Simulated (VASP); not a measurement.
Here is a VASP 6.6.1 calculation.

INCAR

```
PREC     = Accurate       # precision mode
ENCUT    = 520            # plane-wave cutoff, eV
EDIFF    = 1E-6           # SCF threshold, eV
ISMEAR   = 0              # smearing method
SIGMA    = 0.1            # smearing width, eV
LREAL    = False          # projectors in reciprocal space
LASPH    = True           # aspherical terms in the spheres
NELM     = 60             # most SCF steps
ALGO     = Fast           # electronic algorithm
ISIF     = 2              # what is computed and relaxed
LWAVE    = False          # write WAVECAR
LCHARG   = False          # write CHGCAR
LDIPOL   = True         
IDIPOL   = 3            
DIPOL    = 0.5 0.5 0.500
GGA      = PE             # functional
IVDW     = 12             # dispersion correction
NBANDS   = 20             # bands
```

KPOINTS

```
regular mesh
0
Gamma
  6 6 1
```

POSCAR

```
NbSeS
1.0
    3.3726766890      0.0000000000      0.0000000000
   -1.6863383445      2.9208236914      0.0000000000
    0.0000000000      0.0000000000     32.0000000000
Nb S Se
1 1 1
Direct
    0.0000000000      0.0000000000      0.5023334780
    0.3333333333      0.6666666667      0.5496374214
    0.3333333333      0.6666666667      0.4480291006
```

Potentials or basis: VASP PAW PBE potentials, release 64 (Nb_sv, S, Se).

The run is started by

```sh
$ cat potpaw_PBE.64/Nb_sv/POTCAR potpaw_PBE.64/S/POTCAR potpaw_PBE.64/Se/POTCAR > POTCAR
$ mpirun -np 1 vasp_std > vasp.out
```

(1) What does it give for the largest force?

(2) Predict the band gap on the k mesh.

## Answers

(1) 0.029 eV/Å.

(2) none (metal or under the smearing width).

The PBE+D3(BJ) single point behind this (3 atoms in its input) took 3.6 min of wall time on one MPI rank of Intel Xeon Platinum 8488C (Sapphire Rapids). The host was shared with other jobs, which can slow a run.
